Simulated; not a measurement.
A run on an ordered 8-atom cell of GaB3Sb4 on the zincblende lattice (R3m) left the output below. The cell was relaxed beforehand with r2SCAN.

The cell:
```
B Ga Sb
1.0
     1.92235    1.10987   12.79815
    -1.92235    1.10987   12.79815
     0.00000   -2.21973   12.79815
B Ga Sb
3 1 4
Direct
  0.99498 0.99498 0.99498
  0.25015 0.25015 0.25015
  0.50527 0.50527 0.50527
  0.75144 0.75144 0.75144
  0.30952 0.30952 0.30952
  0.56468 0.56468 0.56468
  0.81962 0.81962 0.81962
  0.05434 0.05434 0.05434
```

Main lines of the log:
```
scf.n_extra_bands = 6 over 41 filled bands (N_el = 82.0): the run solves 47 bands
Pseudopotential: B, paw, valence charge 3, recommended cutoff 500 eV
Pseudopotential: Ga, paw, valence charge 13, recommended cutoff 500 eV
Pseudopotential: Sb, paw, valence charge 15, recommended cutoff 500 eV
Crystal: 8 atoms, lattice volume = 163.833 Å³
Basis set: ecut = 500 eV, 4103 PW (Γ), FFT grids on a1−a2, a2, −a2+a3
Symmetry: 6 space group operations
Space group: R3m (ITA 160)
k-points: 65 of 512 (time reversal used)
preconditioner: auto → LDOS  [metal: Δε(μ)=0.030 eV  σ=0.020 eV  ℏωp=18.8 eV  β→1.0]
NSCF: frozen V_eff on 8 k-points
SCF converged after 8 iterations
Free energy (F): -30254.001543 eV
Internal energy: -30254.000244 eV  (E = F + TS)
E sigma→0 (E₀):  -30254.000893 eV
Entropy (-TS):   -0.001299 eV (-0.162 meV/atom)
Fermi energy:    10.458562 eV
--- Forces (eV/Å), atoms counted from 1 ---
  atom   1  B       0.00000      0.00000      0.00025
  atom   2  B       0.00000      0.00000    -0.00039
  atom   3  B       0.00000      0.00000      0.00145
  atom   4  Ga      0.00000      0.00000      0.00065
  atom   5  Sb      0.00000      0.00000      0.00022
  atom   6  Sb      0.00000      0.00000    -0.00017
  atom   7  Sb      0.00000      0.00000    -0.00072
  atom   8  Sb      0.00000      0.00000    -0.00133
--- Stress (GPa, compression-positive) ---
       -0.003123       0.000000       0.000000
        0.000000      -0.003123       0.000000
        0.000000       0.000000      -0.004684
  P = ⅓ Tr σ = -0.0036 GPa (-0.036 kbar)
--- Band table (eV; the first three rows and the last of 65) ---
  k-point 0: bands = […, 8.2779, 8.9056, 8.9056, 9.4546, 10.5954, 10.5954, 10.7560, 11.0932, 11.2552, 12.0693, …]
  k-point 1: bands = […, 7.7031, 7.8672, 8.6798, 8.8390, 9.3272, 10.1155, 11.5958, 11.6558, 11.9054, 12.3541, …]
  k-point 2: bands = […, 6.6715, 7.1594, 7.1713, 8.0968, 8.5283, 9.3238, 10.9317, 11.4815, 11.8972, 12.4118, …]
  k-point 64: bands = […, 8.2218, 8.2218, 8.9807, 8.9807, 10.5008, 10.5008, 10.7575, 11.0919, 11.4916, 12.7468, …]
```

bands.tsv, columns around the gap (it counts bands from 0):
```tsv
# k_distance	band_36	band_37	band_38	band_39	band_40	band_41	band_42	band_43	band_44
# fermi_ev = 10.458562
# [0, 0, 0] at k_distance = 0.000000
# [-0.5, -0.5, -0.5] at k_distance = 0.245472
# [-0.5, -0.1716803439, -0.8283196561] at k_distance = 1.318585
# [-0.1716803439, 0.1716803439, -0.5] at k_distance = 1.484676
# [0, 0, -0.5] at k_distance = 2.045814
# [0, 0.335840172, -0.335840172] at k_distance = 2.600771
# [-0.335840172, 0, -0.664159828] at k_distance = 2.765034
# [-0.5, 0, -0.5] at k_distance = 3.301590
# levels_relative_to = fermi_ev
0.000	-1.553	-1.553	-1.004	0.137	0.137	0.297	0.635	0.797	1.611
0.245	-2.237	-1.478	-1.478	0.042	0.042	0.299	0.633	1.033	2.288
1.319	-5.052	-4.037	-3.987	-3.610	-3.517	1.095	1.250	1.950	2.536
1.485	-5.052	-4.037	-3.987	-3.610	-3.517	1.095	1.250	1.950	2.536
2.046	-4.000	-3.719	-3.562	-3.035	-1.934	0.163	0.643	1.161	1.321
2.601	-5.049	-4.110	-3.926	-3.653	-3.461	0.990	1.514	1.665	2.787
2.765	-5.049	-4.110	-3.926	-3.653	-3.461	0.990	1.514	1.665	2.787
3.302	-4.374	-3.882	-3.192	-2.519	-1.835	-0.061	0.397	0.590	0.862
```
In order the rows are Γ, T, H₂, H₀, L, S₀, S₂, F.

Problem. Reconstruct the input.

Solution.
```yaml
crystal:
  # lattice and atoms as above
kpoints:
  mp_grid: { grid: [8, 8, 8] }
  band_path:
    path:
      - [0.0, 0.0, 0.0]
      - [-0.5, -0.5, -0.5]
      - [-0.5, -0.1716803439, -0.8283196561]
      - [-0.1716803439, 0.1716803439, -0.5]
      - [0.0, 0.0, -0.5]
      - [0.0, 0.335840172, -0.335840172]
      - [-0.335840172, 0.0, -0.664159828]
      - [-0.5, 0.0, -0.5]
    npoints: 1
hamiltonian:
  xc: r2scan
scf:
  occupations: { method: fermi_dirac, width: 0.02 }
  n_extra_bands: 6
output:
  forces: true
  stress: true
  eigenvalues: true
```
The cutoff of 500 eV is the one that these potentials recommend for a meta-GGA. There is no exchange loop, so no exact exchange. The stress vanishes on a cell relaxed with r2SCAN. A single point prints forces and stress when the output block asks for them. The lines shown narrow the functional down without fixing it; this is the one that was run. Keys that only write grids to files are left aside. Keys that aren't typed take their defaults; thresholds and the kind of smearing can't be read off these lines.

With r2SCAN the bands overlap by 0.20 eV (counted from 1, band 41 peaks at Γ and band 42 bottoms out at F): no gap.

Command: `dft run input.yaml --threads 4 --pin off --max-ram 6451MiB --backend cpu --events-out ev --progress --plain --runs-dir out`. Wall time 67 s on 4 threads of Intel(R) Xeon(R) Processor @ 2.50GHz (Skylake/Cascade Lake), on a shared host, load about 0.9 per core; peak host memory 1.1 GiB.

The calculation is spin-unpolarised, and the structure need not be a phase that has been made.

Spin-orbit coupling is left out, which matters wherever the heavy atoms make up the band edges.
